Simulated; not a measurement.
The calculation used DFT PBE, scalar-relativistic, plane waves, PAW. Settings: cutoff 420 eV, Γ-centred meshes spaced at most about 0.3 Å⁻¹, and about 0.25 Å⁻¹ or finer for metals (2π included), Gaussian smearing. No spin polarisation.

Temperature and zero-point effects are left out.

Compare these two cells of Cd3SnO, each relaxed at this level.

A.

```
CELL_PARAMETERS angstrom
3.28477 0.00000 0.00000
0.00000 3.28477 0.00000
0.00000 0.00000 10.07653
ATOMIC_POSITIONS crystal
Cd 0.00000 0.00000 0.20850
Cd 0.00000 0.00000 0.79150
Cd 0.50000 0.50000 0.00000
Sn 0.00000 0.00000 0.50000
O 0.50000 0.50000 0.50000
```

B.

```
CELL_PARAMETERS angstrom
3.32090 0.00000 0.00000
0.00000 4.00977 4.08026
0.00000 -4.00977 4.08026
ATOMIC_POSITIONS crystal
Cd 0.00000 0.00840 0.55802
Cd 0.50000 0.12082 0.12082
Cd 0.00000 0.55802 0.00840
Sn 0.50000 0.50384 0.50384
O 0.00000 0.93842 0.93842
```

Task: Which form is favoured at zero pressure, and by what margin per atom?

Result: B is lower, by 27 meV/atom. A has space group P4/mmm (No. 123), 21.7 Å³/atom and no gap on its mesh; B has space group Amm2 (No. 38), 21.7 Å³/atom and no gap. In A, around Cd on a site of symmetry 4mm lie 1 Sn at 2.94 Å and 8 Cd at 3.13–3.28 Å; Sn is surrounded by 4 O at 2.32 Å and 2 Cd at 2.94 Å; around O lie 4 Sn at 2.32 Å; 1 more site not described. In B, Cd on a site of symmetry m is surrounded by 1 O at 2.21 Å, 2 Cd at 3.06 Å, 4 Sn at 3.29–3.35 Å and 2 Cd at 3.32 Å; around Sn lie 9 Cd at 3.13–3.35 Å and 2 Sn at 3.32 Å; around O lie 4 Cd at 2.21–2.23 Å; 1 more site not described. Both come from invented guesses. The lowest form computed isn't among them: it has space group P4mm (No. 99), 20.9 Å³/atom and lies 11 meV/atom below the best shown.

The k mesh leaves some 4 meV/atom of noise in the energy of each metallic cell. Cells relaxed within their symmetry can be saddle points. Some types were kept out of the candidates beforehand, so the set may lack a known form.
